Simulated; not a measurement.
**Trial structures of Tl₂P₄Te**

Tl₂P₄Te was placed in 7 structures, borrowed from other compounds or built from prototypes, and relaxed with PBEsol and then r2SCAN+rVV10 in a plane-wave code, symmetry kept. Energies are static, from a final single point; gaps are the least over its mesh and special points. Simulated, non-magnetic, generated structures, which need not be known phases.

```tsv
start	ends in	volume (Å³/atom)	energy, r2SCAN+rVV10 (meV/atom)	gap, r2SCAN+rVV10 (eV)	shaken (PBEsol)
Cu2HgI4 type (No. 111)	P-42m	27.54	37	metal	falls 143 meV
K2MgH4 type (No. 139)	I4/mmm	25.95	765	metal	not tested
Cu2HgI4 type (No. 121)	I-42m	28.03	27	0.49	falls 139 meV
Cu2WS4 type (No. 111)	P-42m	26.92	454	metal	returns (7 atoms)
Bi2PbSe4 type (No. 166)	R-3m	22.32	96	metal	returns (7 atoms)
Al2ZnS4 type (No. 82)	I-4	27.40	0	0.59	falls 126 meV
K2PdCl4 type (No. 123)	P4/mmm	27.27	144	metal	falls 288 meV
```
Energies count from the lowest cell; the last column tells what a randomly displaced small cell does when relaxed without symmetry, which tests only the distortions that fit it.

Of the symmetric cells the lowest is the one started from Al2ZnS4 type (No. 82), which ends in I-4 (No. 82), 27 meV an atom below the next (Cu2HgI4 type (No. 121)). With PBEsol alone and the shaken cells counted, the lowest of the cells computed is the shaken one from K2PdCl4 type (No. 123) (P-1), about 170 meV an atom below the lowest symmetric cell, that from Al2ZnS4 type (No. 82). Other structures, not tried here, could lie lower.

The cells shaken are PBEsol's, whose volumes can differ from those tabled by ten per cent. The falls are PBEsol's, in meV an atom on the shaken cell's own mesh; a cell that falls isn't a minimum, and its place in the table may change once it distorts.

The cells in order of energy (the first three):
- Al2ZnS4 type (No. 82): I-4, 27.40 Å³ an atom. Around Tl lie 4 P at 3.10 Å and 4 Te at 3.91 Å; around Tl lie 4 P at 2.95 Å; around Te lie 4 P at 3.18 Å and 4 Tl at 3.91 Å; around P lie 3 P at 2.16–2.28 Å and 2 Tl at 2.95–3.10 Å and 1 Te at 3.18 Å.
- Cu2HgI4 type (No. 121): I-42m, 28.03 Å³ an atom. Tl has 4 P at 3.01 Å; Te has 4 P at 3.52 Å; P has 3 P at 2.20–2.22 Å and 2 Tl at 3.01 Å and 1 Te at 3.52 Å.
- Cu2HgI4 type (No. 111): P-42m, 27.54 Å³ an atom. Tl has 4 P at 3.01 Å; Te has 4 P at 3.29 Å; P has 3 P at 2.20–2.29 Å and 2 Tl at 3.01 Å and 1 Te at 3.29 Å.

The lowest symmetric cell:
```yaml
crystal:
  lattice:
    - [-2.76211, 2.76211, 6.28564]
    - [2.76211, -2.76211, 6.28564]
    - [2.76211, 2.76211, -6.28564]
  atoms:
    - { symbol: Tl, position: [0.50000, 0.50000, 0.00000] }
    - { symbol: Tl, position: [0.25000, 0.75000, 0.50000] }
    - { symbol: Te, position: [0.00000, 0.00000, 0.00000] }
    - { symbol: P, position: [0.96412, 0.18802, 0.51747] }
    - { symbol: P, position: [0.67055, 0.44665, 0.48253] }
    - { symbol: P, position: [0.55335, 0.03588, 0.22390] }
    - { symbol: P, position: [0.81198, 0.32945, 0.77610] }
```

Spin-orbit coupling is left out; in compounds of Pb, Bi, Tl or Hg it can lower a gap by up to about 1 eV, split its edges or invert the bands.

Wall time of the runs with 7 atoms in the input: r2SCAN+rVV10 single point (7 runs), 12 to 44 s each; r2SCAN+rVV10 relaxation (7 runs), 41 s to 2.9 min each; PBEsol relaxation (13 runs), 39 s to 8.1 min each. They ran on 4 threads of Arm Neoverse V1 or Arm Neoverse V2. Launch command: `dft run input.yaml --threads 4 --pin off --max-ram 4608MiB --backend cpu --events-out ev --progress --plain --runs-dir out`. This isn't a like-for-like benchmark. The hosts were shared, so the times are rough. The program was a development build.
